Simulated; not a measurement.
The system is TePd.

```
CELL_PARAMETERS angstrom
4.03477 0.00000 0.00000
-2.01739 3.49422 0.00000
0.00000 0.00000 3.93774
ATOMIC_POSITIONS crystal
Pd 0.00000 0.00000 0.00000
Te 0.66667 0.33333 0.50000
```

Measurements of this composition are mostly on another form, of space group No. 194.

Program: an electronic-structure code. Alike in all runs: task single point; potentials or basis all-electron LAPW, scalar-relativistic; cell as given; cutoff (eV) 205; basis error allowed 0.001 eV/atom.

Problem. Order these runs on this cell by their pressure, lowest first.
A. level PBE; spin off; k mesh 8 × 8 × 7; smearing fermi-dirac 0.05 eV
B. level LDA+U; spin collinear, program default start; U Pd d U = 4 eV; k mesh 5 × 5 × 5; smearing gaussian 0.05 eV
C. level PBEsol+U; spin collinear, ferromagnetic start; U Pd d U = 4 eV; k mesh 5 × 5 × 5; smearing gaussian 0.05 eV

Solution. B (-15.7 GPa), C (-14.1 GPa), A (-11.1 GPa).

Caveats: the k mesh is thin for a metal, which can move the energy by tens of meV per atom (some runs); U is the effective U less J, on atomic orbitals that reach past the spheres (some runs); the U is typed as a test and isn't derived for this compound (some runs); the starting moments weren't kept (some runs).

Wall time of the runs with 2 atoms in the input: LDA+U single point, 22 s on one thread of Arm Neoverse V1; PBEsol+U single point, 34 s on one thread of Arm Neoverse V1; PBE single point, 37 s on one thread of Intel Xeon at 2.5 GHz (Skylake/Cascade Lake). This isn't a like-for-like benchmark. The hosts were shared, and the program was a development build.
